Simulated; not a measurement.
All numbers below come from an electronic-structure code, DFT PBE, scalar-relativistic, plane waves, PAW. All cells share a 420 eV cutoff and Γ-centred k meshes spaced at most about 0.3 Å⁻¹ (2π included). No spin polarisation in the final relaxations.

These are static total energies at zero pressure. All come from trial cells, and lower structures may exist.

Question: These unrelaxed guesses for Sc2AlN3 are each relaxed within their symmetry. Order them by the energy at which they end, lowest first.
A.

```cif
data_structure
_symmetry_space_group_name_H-M 'I4/mmm'
_symmetry_Int_Tables_number 139
_cell_length_a 3.4001
_cell_length_b 3.4001
_cell_length_c 14.4252
_cell_angle_alpha 90.000
_cell_angle_beta 90.000
_cell_angle_gamma 90.000
_cell_volume 166.76
loop_
_atom_site_label
_atom_site_type_symbol
_atom_site_symmetry_multiplicity
_atom_site_Wyckoff_symbol
_atom_site_fract_x
_atom_site_fract_y
_atom_site_fract_z
_atom_site_occupancy
Sc1 Sc 4 e 0.50000 0.50000 0.16667 1
Al1 Al 2 a 0.00000 0.00000 0.00000 1
N1 N 4 e 0.50000 0.50000 0.33333 1
N2 N 2 b 0.50000 0.50000 0.00000 1
```

B.

```cif
data_structure
_symmetry_space_group_name_H-M 'P-3m1'
_symmetry_Int_Tables_number 164
_cell_length_a 3.4001
_cell_length_b 3.4001
_cell_length_c 8.3284
_cell_angle_alpha 90.000
_cell_angle_beta 90.000
_cell_angle_gamma 120.000
_cell_volume 83.38
loop_
_atom_site_label
_atom_site_type_symbol
_atom_site_symmetry_multiplicity
_atom_site_Wyckoff_symbol
_atom_site_fract_x
_atom_site_fract_y
_atom_site_fract_z
_atom_site_occupancy
Sc1 Sc 2 d 0.66667 0.33333 0.83333 1
Al1 Al 1 b 0.00000 0.00000 0.50000 1
N1 N 2 d 0.33333 0.66667 0.66667 1
N2 N 1 a 0.00000 0.00000 0.00000 1
```

C.

```cif
data_structure
_symmetry_space_group_name_H-M 'P3m1'
_symmetry_Int_Tables_number 156
_cell_length_a 3.4001
_cell_length_b 3.4001
_cell_length_c 8.3284
_cell_angle_alpha 90.000
_cell_angle_beta 90.000
_cell_angle_gamma 120.000
_cell_volume 83.38
loop_
_atom_site_label
_atom_site_type_symbol
_atom_site_symmetry_multiplicity
_atom_site_Wyckoff_symbol
_atom_site_fract_x
_atom_site_fract_y
_atom_site_fract_z
_atom_site_occupancy
Sc1 Sc 1 b 0.33333 0.66667 0.66667 1
Sc2 Sc 1 c 0.66667 0.33333 0.33333 1
Al1 Al 1 a 0.00000 0.00000 0.00000 1
N1 N 1 b 0.33333 0.66667 0.91667 1
N2 N 1 c 0.66667 0.33333 0.58333 1
N3 N 1 a 0.00000 0.00000 0.25000 1
```

Answer: B (ends in P-3m1, 0 meV/atom), A (ends in I4/mmm, 47 meV/atom), C (ends in P3m1, 169 meV/atom).

With atoms moved at random, P-3m1 came back. Other cells relaxed within their symmetry can be saddle points. Some types were kept out of the candidates beforehand, so the set may lack a known form.

Time and hardware: 3 of the runs behind this (PBE cell relaxation; inputs of 6 atoms) took 58 s to 2.7 min of wall time each, on one thread of AMD EPYC (Zen 3). Launch command: `dft run input.yaml --threads 1 --pin off --max-ram 2560MiB --backend cpu --events-out ev --progress --plain --runs-dir out`. The hosts were shared, and the program was a development build.
